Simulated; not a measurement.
CaCoO3: reading a single point

```
Ca Co O
1.0
     3.86511    0.00000    0.00000
     0.00000    3.86511    0.00000
     0.00000    0.00000    3.86511
Ca Co O
1 1 3
Cartesian
  0.0000 0.0000 0.0000
  1.9326 1.9326 1.9326
  0.0000 1.9326 1.9326
  1.9326 0.0000 1.9326
  1.9326 1.9326 0.0000
```

Method: PBE, spin-orbit coupling; PAW, plane waves to 420 eV, 6×6×6 Γ-centred mesh, fermi-dirac occupations (width 0.1 eV), atoms fixed.

Magnetic state (reached from a saved solution, and it need not be the lowest): Co2 along (0.18, -0.08, -0.98).

Question: What does the stress say?

Answer: The pressure is -11.1 GPa (compression positive), so with the atoms held at these fractions the cell would first shrink.

Question: Give the spin moments.

Answer: Co2 1.94 μB of spin moment in Bader basins; net size 2.59 μB a cell.

Question: What happens at the Fermi level?

Answer: It is a metal, with about 4.1 states/eV a cell as the mean within 0.25 eV of the Fermi level, mostly Co d (55 %) and O p (41 %).

Question: What is the formation energy?

Answer: -1.62 eV an atom against the elements' usual phases (free molecules for gases, crystals otherwise, with no correction for O₂ or N₂), so it is bound against them; other compounds may still compete. Relaxing would lower it.

Question: Give the Bader charges.

Answer: Bader charges in e: Ca +1.62, Co +1.57, O -1.06. In the mean Ca gives up most and O takes most.

Origin: a known structure type with other elements, at an estimated volume, so it need not be a known compound. Caveats: semilocal functionals often miss the gap of such magnets; atoms or cell far from equilibrium; the SCF threshold is loose for a stress.

The run behind this (5 atoms in its input) took 2.7 min of wall time on 2 threads (processor not recorded). The program was a development build.
